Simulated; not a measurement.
## What relativity does to Tl₂S (Carlinite)

```xyz
3
Lattice="4.2806 0.0000 0.0000 -2.1403 3.7071 0.0000 0.0000 0.0000 6.3531" Properties=species:S:1:pos:R:3 pbc="T T T"
Tl    0.0000    2.4714    4.7135
Tl    2.1403    1.2357    1.6396
S     0.0000    0.0000    0.0000
```

The cell comes from a relaxation on PAW files under the same functional, begun from a database entry that needn't be the ground state.

All-electron LAPW under PBE, with a Γ-centred 7×7×4 k mesh, Fermi–Dirac smearing of 0.02 eV, no spin polarisation. The basis error target is 0.5 meV/atom. The same cell is solved at each level of relativity (Schrödinger's equation, the scalar-relativistic one, Dirac's), and each level may then relax the cell.

The elements are taken as S S6 rings, Tl hcp, each relaxed on PAW files under the same functional and computed by the same method as the compound; zero-point and thermal terms are left out. PBE lacks dispersion, which leaves layered or molecular solids underbound, be they references or the compound itself. S6 rings stand in for α-S8. Formation energies keep the scalar-relativistic cells of compound and elements, so at the other levels neither side is at rest.

The relaxed volume lies +17 % from the database entry's, so this cell isn't the real material's; missing dispersion or a faulty entry can cause that.

```csv
level,P at the cell (GPa),gap (eV),ΔE(formation) at the fixed cells (eV/atom),relaxed V (Å³/atom)
scalar-relativistic,0.01,0.11,-0.371,33.61
non-relativistic,?,0.00,-0.274,29.73
with spin–orbit coupling,-0.31,0.00,–,–
```

Problem. Fill in "P at the cell (GPa)" for the row "non-relativistic".

Solution. -0.43.

Problem. Does scalar relativity shrink or swell this crystal?

Solution. It swells it by 13.0 % in volume against the non-relativistic cell.

Problem. How do the Löwdin populations move when relativity is switched off?

Solution. Tl 6s 1.78 → 1.57, Tl 6p 1.08 → 1.27, S 3s 1.73 → 1.77 electrons an atom. The projections hold only the shells that the free atoms fill, so charge of other character is partly counted to these shells and partly left out.

Run times: 5 timed runs behind this (inputs of 3 atoms) took 34 s to 6 min of wall time each (median 53 s), on one thread of Arm Neoverse V1. Launch command: `dft run input.yaml --threads 1 --pin off --max-ram 3072MiB --backend cpu --events-out ev --progress --plain --runs-dir out`. The hosts were shared with other jobs. The program was a development build.
